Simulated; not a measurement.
This is a relaxation of cell and atoms with a plane-wave code on SnSeS placed in the structure of CaClF (space group No. 129); the level of theory is r2SCAN+rVV10. The starting cell comes from a relaxation with PBEsol.

```yaml
crystal:
  lattice:
    - [4.80206231, 0.0, 0.0]
    - [0.0, 4.80206231, 0.0]
    - [0.0, 0.0, 5.9509497216]
  atoms:
    - { symbol: Sn, position: [0.0, 0.5, 0.807705569] }
    - { symbol: Sn, position: [0.5, 0.0, 0.192294431] }
    - { symbol: Se, position: [0.5, 0.0, 0.6162707077] }
    - { symbol: Se, position: [0.0, 0.5, 0.3837292923] }
    - { symbol: S, position: [0.5, 0.5, 0.0] }
    - { symbol: S, position: [0.0, 0.0, 0.0] }
kpoints:
  mp_grid: { grid: [6, 6, 4] }
hamiltonian:
  xc: r2scan
  dispersion: rvv10
scf:
  occupations: { method: fermi_dirac, width: 0.03 }
relax:
  f_tol: 0.01
  cell: {}
  max_steps: 120
```

The trajectory has 12 recorded frames, each with fractional positions and then forces in eV/Å along x, y and z. The last, and any step after a large change of cell, is solved on a basis re-selected at its cell; pressure is positive in compression.

Step 1: energy 0.0 meV/atom from step 1, largest force component 0.392 eV/Å, pressure +0.61 GPa; a = 4.802 Å, b = 4.802 Å, c = 5.951 Å, α = 90.00°, β = 90.00°, γ = 90.00°
```
Sn 0.0000 0.5000 0.8077     0.000   0.000  -0.224
Sn 0.5000 0.0000 0.1923     0.000   0.000   0.224
Se 0.5000 0.0000 0.6163     0.000   0.000  -0.392
Se 0.0000 0.5000 0.3837     0.000   0.000   0.392
S  0.5000 0.5000 0.0000     0.000   0.000   0.000
S  0.0000 0.0000 0.0000     0.000   0.000   0.000
```

Step 2: energy -3.8 meV/atom from step 1, largest force component 0.170 eV/Å, pressure -0.62 GPa; a = 4.866 Å, b = 4.866 Å, c = 6.131 Å, α = 90.00°, β = 90.00°, γ = 90.00°
```
Sn 0.0000 0.5000 0.8209     0.000   0.000   0.170
Sn 0.5000 0.0000 0.1791     0.000   0.000  -0.170
Se 0.5000 0.0000 0.5835     0.000   0.000   0.067
Se 0.0000 0.5000 0.4165     0.000   0.000  -0.067
S  0.5000 0.5000 0.0000     0.000   0.000   0.000
S  0.0000 0.0000 0.0000     0.000   0.000   0.000
```

Step 3: energy -6.0 meV/atom from step 1, largest force component 0.112 eV/Å, pressure -0.20 GPa; a = 4.893 Å, b = 4.893 Å, c = 6.066 Å, α = 90.00°, β = 90.00°, γ = 90.00°
```
Sn 0.0000 0.5000 0.8285     0.000   0.000   0.112
Sn 0.5000 0.0000 0.1715     0.000   0.000  -0.112
Se 0.5000 0.0000 0.5794     0.000   0.000   0.055
Se 0.0000 0.5000 0.4206     0.000   0.000  -0.055
S  0.5000 0.5000 0.0000     0.000   0.000   0.000
S  0.0000 0.0000 0.0000     0.000   0.000   0.000
```

Step 4: energy -6.4 meV/atom from step 1, largest force component 0.051 eV/Å, pressure +0.05 GPa; a = 4.903 Å, b = 4.903 Å, c = 6.042 Å, α = 90.00°, β = 90.00°, γ = 90.00°
```
Sn 0.0000 0.5000 0.8332     0.000   0.000   0.051
Sn 0.5000 0.0000 0.1668     0.000   0.000  -0.051
Se 0.5000 0.0000 0.5767     0.000   0.000   0.017
Se 0.0000 0.5000 0.4233     0.000   0.000  -0.017
S  0.5000 0.5000 0.0000     0.000   0.000   0.000
S  0.0000 0.0000 0.0000     0.000   0.000   0.000
```

Step 5: energy -6.8 meV/atom from step 1, largest force component 0.044 eV/Å, pressure +0.18 GPa; a = 4.913 Å, b = 4.913 Å, c = 6.040 Å, α = 90.00°, β = 90.00°, γ = 90.00°
```
Sn 0.0000 0.5000 0.8379     0.000   0.000   0.044
Sn 0.5000 0.0000 0.1621     0.000   0.000  -0.044
Se 0.5000 0.0000 0.5723     0.000   0.000  -0.031
Se 0.0000 0.5000 0.4277     0.000   0.000   0.031
S  0.5000 0.5000 0.0000     0.000   0.000   0.000
S  0.0000 0.0000 0.0000     0.000   0.000   0.000
```

Step 6: energy -8.9 meV/atom from step 1, largest force component 0.089 eV/Å, pressure +0.36 GPa; a = 4.939 Å, b = 4.939 Å, c = 6.045 Å, α = 90.00°, β = 90.00°, γ = 90.00°
```
Sn 0.0000 0.5000 0.8484     0.000   0.000   0.089
Sn 0.5000 0.0000 0.1516     0.000   0.000  -0.089
Se 0.5000 0.0000 0.5608     0.000   0.000  -0.007
Se 0.0000 0.5000 0.4392     0.000   0.000   0.007
S  0.5000 0.5000 0.0000     0.000   0.000   0.000
S  0.0000 0.0000 0.0000     0.000   0.000   0.000
```

Step 7: energy -11.3 meV/atom from step 1, largest force component 0.060 eV/Å, pressure +0.43 GPa; a = 4.944 Å, b = 4.944 Å, c = 6.086 Å, α = 90.00°, β = 90.00°, γ = 90.00°
```
Sn 0.0000 0.5000 0.8539     0.000   0.000   0.060
Sn 0.5000 0.0000 0.1461     0.000   0.000  -0.060
Se 0.5000 0.0000 0.5528     0.000   0.000   0.045
Se 0.0000 0.5000 0.4472     0.000   0.000  -0.045
S  0.5000 0.5000 0.0000     0.000   0.000   0.000
S  0.0000 0.0000 0.0000     0.000   0.000   0.000
```

Step 8: energy -14.2 meV/atom from step 1, largest force component 0.084 eV/Å, pressure +0.46 GPa; a = 4.883 Å, b = 4.883 Å, c = 6.377 Å, α = 90.00°, β = 90.00°, γ = 90.00°
```
Sn 0.0000 0.5000 0.8539     0.000   0.000  -0.014
Sn 0.5000 0.0000 0.1461     0.000   0.000   0.014
Se 0.5000 0.0000 0.5376     0.000   0.000  -0.084
Se 0.0000 0.5000 0.4624     0.000   0.000   0.084
S  0.5000 0.5000 0.0000     0.000   0.000   0.000
S  0.0000 0.0000 0.0000     0.000   0.000   0.000
```

Step 9: energy -16.1 meV/atom from step 1, largest force component 0.076 eV/Å, pressure +0.27 GPa; a = 4.927 Å, b = 4.927 Å, c = 6.336 Å, α = 90.00°, β = 90.00°, γ = 90.00°
```
Sn 0.0000 0.5000 0.8615     0.000   0.000  -0.014
Sn 0.5000 0.0000 0.1385     0.000   0.000   0.014
Se 0.5000 0.0000 0.5317     0.000   0.000   0.076
Se 0.0000 0.5000 0.4683     0.000   0.000  -0.076
S  0.5000 0.5000 0.0000     0.000   0.000   0.000
S  0.0000 0.0000 0.0000     0.000   0.000   0.000
```

Step 10: energy -16.3 meV/atom from step 1, largest force component 0.051 eV/Å, pressure -0.26 GPa; a = 4.936 Å, b = 4.936 Å, c = 6.320 Å, α = 90.00°, β = 90.00°, γ = 90.00°
```
Sn 0.0000 0.5000 0.8582     0.000   0.000   0.004
Sn 0.5000 0.0000 0.1418     0.000   0.000  -0.004
Se 0.5000 0.0000 0.5370     0.000   0.000  -0.051
Se 0.0000 0.5000 0.4630     0.000   0.000   0.051
S  0.5000 0.5000 0.0000     0.000   0.000   0.000
S  0.0000 0.0000 0.0000     0.000   0.000   0.000
```

Step 11: energy -16.4 meV/atom from step 1, largest force component 0.001 eV/Å, pressure -0.01 GPa; a = 4.930 Å, b = 4.930 Å, c = 6.324 Å, α = 90.00°, β = 90.00°, γ = 90.00°
```
Sn 0.0000 0.5000 0.8592     0.000   0.000  -0.001
Sn 0.5000 0.0000 0.1408     0.000   0.000   0.001
Se 0.5000 0.0000 0.5352     0.000   0.000  -0.001
Se 0.0000 0.5000 0.4648     0.000   0.000   0.001
S  0.5000 0.5000 0.0000     0.000   0.000   0.000
S  0.0000 0.0000 0.0000     0.000   0.000   0.000
```

Step 12: energy -16.7 meV/atom from step 1, largest force component 0.001 eV/Å, pressure 0.00 GPa; a = 4.930 Å, b = 4.930 Å, c = 6.324 Å, α = 90.00°, β = 90.00°, γ = 90.00°
```
Sn 0.0000 0.5000 0.8592     0.000   0.000  -0.001
Sn 0.5000 0.0000 0.1408     0.000   0.000   0.001
Se 0.5000 0.0000 0.5352     0.000   0.000  -0.001
Se 0.0000 0.5000 0.4648     0.000   0.000   0.001
S  0.5000 0.5000 0.0000     0.000   0.000   0.000
S  0.0000 0.0000 0.0000     0.000   0.000   0.000
```

The walk took 11 steps and changed the volume by +12.0 %. The last SCF, on a fresh basis, lies 16.7 meV an atom below the first. Final cell: it is tetragonal, P4/nmm (No. 129); a = 4.930 Å, c = 6.324 Å in the conventional setting, 25.62 Å³ an atom. Sn has 1 Se at 2.49 Å and 4 S at 2.62 Å; Se has 1 Sn at 2.49 Å; S has 4 Sn at 2.62 Å.

Run as `dft run input.yaml --threads 2 --pin off --max-ram 2211MiB --backend cpu --events-out ev --progress --plain --runs-dir out`. Wall time 3.2 min on 2 threads of Arm Neoverse V1 (shared host); peak host memory 1.1 GiB.

Computed, not measured; no magnetism was allowed, and whether the structure is a known phase isn't checked.

Overlapping bands make a metal at that level, for which these meshes are coarse; small forces, stresses and energy differences are uncertain. A small overlap in a semilocal functional can be an artefact that a hybrid or GW lifts.
